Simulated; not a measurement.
**LaTe (rocksalt): a single-point run**

The task is a single-point run on LaTe (rocksalt). The structure is shown as the input types it.

Computed with an electronic-structure code (DFT r2SCAN, scalar-relativistic, plane waves, PAW, unless a step's input says otherwise).

2 further runs of the same task are left out: 2 that didn't finish.

### Step 1. The starting structure

It takes space group Fm-3m (No. 225, cubic). Conventional cell: a = 4.546 Å, b = 4.546 Å, c = 4.546 Å, α = 90.00°, β = 90.00°, γ = 90.00°. Around La (site symmetry m-3m) lie 6 Te at 2.27 Å. Around Te (site symmetry m-3m) lie 6 La at 2.27 Å.

Structure file:

```xyz
2
Lattice="0.0000 2.2728 2.2728 2.2728 0.0000 2.2728 2.2728 2.2728 0.0000" Properties=species:S:1:pos:R:3 pbc="T T T"
La    2.2728    2.2728    2.2728
Te    0.0000    0.0000    0.0000
```

### Step 2. Running it

File input.yaml:

```yaml
crystal:
  lattice:
    - [0.0, 2.27282003, 2.27282003]
    - [2.27282003, 0.0, 2.27282003]
    - [2.27282003, 2.27282003, 0.0]
  atoms:
    - { symbol: La, position: [0.5, 0.5, 0.5] }
    - { symbol: Te, position: [0.0, 0.0, 0.0] }
basis:
  ecutwfc: 500
  ecutrho_ratio: 4
kpoints:
  mp_grid: { grid: [10, 10, 10] }
hamiltonian:
  xc: r2scan
scf:
  occupations: { method: gaussian, width: 0.05 }
  max_iter: 80
output:
  forces: true
  stress: true
```

Command:

```sh
$ dft run input.yaml --threads 2 --pin off --max-ram 2662MiB --backend cpu --events-out ev --progress --plain --runs-dir out
```

What happens when this is run?

This run ends as converged. It gives a pressure of 495 GPa, which is large; a structure far from rest gives such values too, whatever the setting.

The structure was scaled down until the atoms press into each other. The shortest distance in the input is 2.27 Å, between atoms 1 (La) and 2 (Te).

Fix: restore the intended size.

Time and hardware: one of the runs behind this, the r2SCAN single point (2 atoms in its input), took 2.6 s on 2 threads of Intel Xeon 6975P-C (Granite Rapids), with a peak memory of 0.66 GiB. The host was shared, so the time is rough. The program was a development build.
